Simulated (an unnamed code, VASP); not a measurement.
## PtS2: VASP beside the unnamed code

Contents of INCAR:

```
SYSTEM = PtS2
ALGO = Fast
DIPOL = 0.5 0.5 0.382
EDIFF = 1E-6
ENCUT = 520
GGA = PE
IDIPOL = 3
ISIF = 2
ISMEAR = 0
IVDW = 12
LASPH = .TRUE.
LCHARG = .TRUE.
LDIPOL = .TRUE.
LELF = .TRUE.
LREAL = .FALSE.
LVACPOTAV = .TRUE.
LVHAR = .TRUE.
LWAVE = .FALSE.
NBANDS = 31
NELM = 100
PREC = Accurate
SIGMA = 0.05
```

Contents of KPOINTS:

```
k-points
0
G
  9 9 1
  0 0 0
```

POSCAR

```
PtS2
1.0
    3.5412330581      0.0000000000      0.0000000000
   -1.7706165290      3.0667977890      0.0000000000
    0.0000000000      0.0000000000     22.4677902592
Pt S
2 4
Direct
    0.0000000000      0.0000000000      0.2555635200
    0.2222222222     -0.2222222222      0.5089883145
    0.3333333333      0.6666666667      0.3108403207
    0.6666666667      0.3333333333      0.2002867193
    0.5555555556      0.4444444444      0.5642651152
    0.8888888889      0.1111111111      0.4537115138
```

Input for the unnamed code:

```yaml
crystal:
  lattice:
    - [3.5412330581, 0.0, 0.0]
    - [-1.770616529, 3.066797789, 0.0]
    - [0.0, 0.0, 22.4677902592]
  atoms:
    - { symbol: Pt, position: [0.0, 0.0, 0.25556352] }
    - { symbol: S, position: [0.3333333333, 0.6666666667, 0.3108403207] }
    - { symbol: S, position: [0.6666666667, 0.3333333333, 0.2002867193] }
    - { symbol: Pt, position: [0.2222222222, -0.2222222222, 0.5089883145] }
    - { symbol: S, position: [0.5555555556, 0.4444444444, 0.5642651152] }
    - { symbol: S, position: [0.8888888889, 0.1111111111, 0.4537115138] }
basis:
  ecutwfc: 420
kpoints:
  mp_grid: { grid: [9, 9, 1] }
hamiltonian:
  xc: pbe
  dispersion: d3bj
scf:
  occupations: { method: gaussian, width: 0.05 }
output:
  forces: true
  eigenvalues: true
efield:
  axis: 3
  dipole_correction: true
  ramp_width: 0.04
```

Alike in both runs: task single point; functional PBE; dispersion D3(BJ); k mesh 9 × 9 × 1; occupations gaussian, width 0.05 eV; no spin polarisation.

|  | VASP | unnamed code |
| --- | --- | --- |
| version | VASP 6.6.1 | unnamed code |
| potentials or method | VASP PAW PBE potentials, release 64 (Pt, S) | scalar-relativistic, plane waves, PAW |
| plane-wave cutoff (eV) | 520 | 420 |
| valence electrons in the cell | 44 | 60 |

|  | VASP | unnamed code | unnamed code less VASP |
| --- | --- | --- | --- |
| gap on the k mesh at the Fermi level (eV) | 1.35 | 1.35 | -0.007 |
| least direct gap on the mesh (eV) | 1.47 | 1.46 | -0.007 |
| rms of the force components (eV/Å) | 0.031 | 0.029 | -0.0022 |

The two sets of potentials don't hold the same shells in valence.

Caveats: spin-orbit coupling is left out, which moves the levels of the heavy elements.

Run times:

- unnamed code: 24 s of wall time on 1 thread of an Arm Neoverse V2, started by `dft run input.yaml --threads 1 --pin off --max-ram 3072MiB --backend cpu --events-out ev --progress --plain --runs-dir out`.

Each run was timed once on a host shared with other jobs, which can slow it. A time includes anything else that the run computed. The unnamed code was a development build.
